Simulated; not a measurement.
## Structures of Ti2Co: which is lowest?

Plane-wave DFT with scalar-relativistic PAW potentials, cutoff 420 eV, Γ-centred meshes chosen by cell and gap, Gaussian smearing with energies taken to zero width. Every cell was relaxed (cell and atoms) in a run of its own, within the symmetry of its start. Functional: PBE.

Relaxed structures (starts from databases or built by putting these elements on another compound's sites):
A. P4_2/mnm, 6 atoms in the computed cell, a = 6.014 Å, c = 2.828 Å; sites (symmetry × multiplicity) Ti m.2m × 4, Co m.mm × 2; start: built
B. P6/mmm, 3 atoms in the computed cell, a = 4.321 Å, c = 2.583 Å; sites (symmetry × multiplicity) Ti -6m2 × 2, Co 6/mmm × 1; start: built
C. Fm-3m, 3 atoms in the computed cell, a = 5.798 Å; sites (symmetry × multiplicity) Ti -43m × 8, Co m-3m × 4; start: built
D. P4/nmm, 6 atoms in the computed cell, a = 3.985 Å, c = 5.840 Å; sites (symmetry × multiplicity) Ti -4m2 × 2 + 4mm × 2, Co 4mm × 2; start: built

Rank them by energy. Could pressure change the order?

| structure | group | E − E(lowest) (meV/atom) | V (Å³/atom) | gap on mesh (eV) |
| --- | --- | --- | --- | --- |
| D | P4/nmm | 0.0 | 15.46 | 0.00 |
| C | Fm-3m | 123 | 16.24 | 0.00 |
| B | P6/mmm | 269 | 13.92 | 0.00 |
| A | P4_2/mnm | 337 | 17.05 | 0.00 |

D is lowest, 123 meV/atom under C. B is denser by 1.54 Å³/atom, so pressure favours it: ΔE/ΔV, with ΔE in eV and 1 eV/Å³ = 160.2 GPa, gives about 28 GPa for equal enthalpy if both cells were rigid; at such pressures compression changes ΔV much, so this is a scale only. Other structures may lie lower than all of these, and vibrations aren't counted.

Spin polarisation was left out, and a magnetic state may lie lower.

Timing: 4 timed runs behind this (PBE cell relaxation; inputs of 3 to 6 atoms) took 11 s to 3.4 min of wall time each, on one thread of various Arm Neoverse and Intel Xeon processors. Launch command: `dft run input.yaml --threads 1 --pin off --max-ram 2560MiB --backend cpu --events-out ev --progress --plain --runs-dir out`. The hosts were shared with other jobs. The program was a development build.
